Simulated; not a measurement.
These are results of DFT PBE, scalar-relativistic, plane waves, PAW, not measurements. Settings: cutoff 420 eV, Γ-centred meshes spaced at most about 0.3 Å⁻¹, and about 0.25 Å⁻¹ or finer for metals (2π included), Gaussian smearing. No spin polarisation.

Energies over the elements count from the elements' standard structures at the same level, with no fitted energy shifts.

Temperature and zero-point effects are left out. Only the structures computed here compete, so a lower one can exist. No dispersion correction is applied, so the spacing and binding between layers, chains or molecules are poorly described. These runs have no spin–orbit coupling, which can matter for Bi. Kohn–Sham gaps at this level usually fall short of measured ones. The missing spin–orbit coupling can work the other way here. The reference form of Se is held partly by dispersion forces, which this level lacks.

A search for GaBiSe4 gave 9 distinct relaxed structures. Coordination counts Se atoms around Bi and Ga (those within 1.25 times the shortest such distance or 1.15 times the sum of covalent radii; a plus sign parts nearer from farther groups; the shortest distance is added where it is long for a bond). Cells relaxed within their symmetry can be saddle points.

Question: Which structure of GaBiSe4 came out lowest?

Answer: The one with space group P2/c (No. 13), reached from: a cell proposed by chemical analogy. It has a = 5.587 Å, b = 10.793 Å, c = 6.877 Å, β = 103.5°, 33.6 Å³/atom, a gap of 0.52 eV on the mesh. Ga has 4 Se at 2.40–2.52 Å; Bi has 2 Se at 2.69 Å and 4 Se at 3.25–3.28 Å; Se on its first site is surrounded by 1 Ga at 2.40 Å and 1 Bi at 2.69 Å; Se on its second site is surrounded by 1 Se at 2.42 Å and 1 Ga at 2.52 Å. Its energy over the elements is −0.268 eV/atom. It lies below the elements, which doesn't yet make it stable against other compounds or structures. An observed structure of this formula, if there is one, may be missing.

```yaml
crystal:
  lattice:
    - [5.58672, 0.00000, 0.00000]
    - [0.00000, 10.79349, 0.00000]
    - [-1.60511, 0.00000, 6.68657]
  atoms:
    - { symbol: Ga, position: [0.50000, 0.21991, 0.75000] }
    - { symbol: Ga, position: [0.50000, 0.78009, 0.25000] }
    - { symbol: Bi, position: [0.00000, 0.17625, 0.25000] }
    - { symbol: Bi, position: [0.00000, 0.82375, 0.75000] }
    - { symbol: Se, position: [0.79697, 0.34489, 0.97325] }
    - { symbol: Se, position: [0.20303, 0.34489, 0.52675] }
    - { symbol: Se, position: [0.67932, 0.06572, 0.54863] }
    - { symbol: Se, position: [0.32067, 0.06572, 0.95137] }
    - { symbol: Se, position: [0.79697, 0.65511, 0.47325] }
    - { symbol: Se, position: [0.20303, 0.65511, 0.02675] }
    - { symbol: Se, position: [0.32067, 0.93428, 0.45137] }
    - { symbol: Se, position: [0.67932, 0.93428, 0.04863] }
```

Question: How much higher is the P4/mmm structure with 28.7 Å³/atom and coordination Ga 2+4, Bi 6 (reached from: random cell)?

Answer: 0.44 eV/atom. It has no gap on its mesh.

Question: How much higher is the Cmmm structure with 27.6 Å³/atom and coordination Ga 8 from 3.1 Å, Bi 8 (reached from: DyYC4 type (Cmmm))?

Answer: 0.30 eV/atom. It has no gap on its mesh. It holds Se–Se pairs (shortest 2.42 Å).

Some candidate types were left out of the draw beforehand, so a known form may be missing.
